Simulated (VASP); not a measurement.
# NaCl: self-consistent run

NaCl, molecule in box, 2 atoms in the cell. RPBE; PAW potentials Na_pv, Cl (PBE set).

The cell is changed on purpose: last atom moved by 0.05 Å along z.

What the run is for: forces.

## Input

INCAR:
```
SYSTEM = NaCl
  GGA = RP
  ISMEAR = 0
  SIGMA = 0.03
  LWAVE = .False.
  LCHARG = .False.
  ISIF = 0
  PREC = Accurate
  LASPH = .True.
  LREAL = .False.
  ALGO = Normal
  EDIFF = 1E-8
  NELM = 120
  GGA_COMPAT = .False.
  ENCUT = 590
  EFERMI = MIDGAP
  NBANDS = 27
```

KPOINTS:
```
k-points
0
Gamma
  1 1 1
```

POSCAR:
```
NaCl
1.0
   12.0000000000      0.0000000000      0.0000000000
    0.0000000000     10.0000000000      0.0000000000
    0.0000000000      0.0000000000     11.0000000000
Na Cl
1 1
Direct
    0.4173875000      0.5355150000      0.4559090900
    0.5847791700      0.4686850000      0.5548181800
```

Commands:
```
cat potpaw_PBE.64/Na_pv/POTCAR potpaw_PBE.64/Cl/POTCAR > POTCAR
mpirun -np 1 vasp_gam > vasp.out
```

## Result

- Gap on the mesh (eV): 2.883
- Fermi level (eV): -3.636

Levels at the zone centre (eV from the valence top there):

| 1 | 2 | 3 |
|---|---|---|
| -0.003 | 0.000 | 2.883 |

The largest force is 0.180 eV/A.

VASP 6.6.1 took 149 s on 1 core (Intel Xeon Platinum 8488C (Sapphire Rapids)), a shared host.
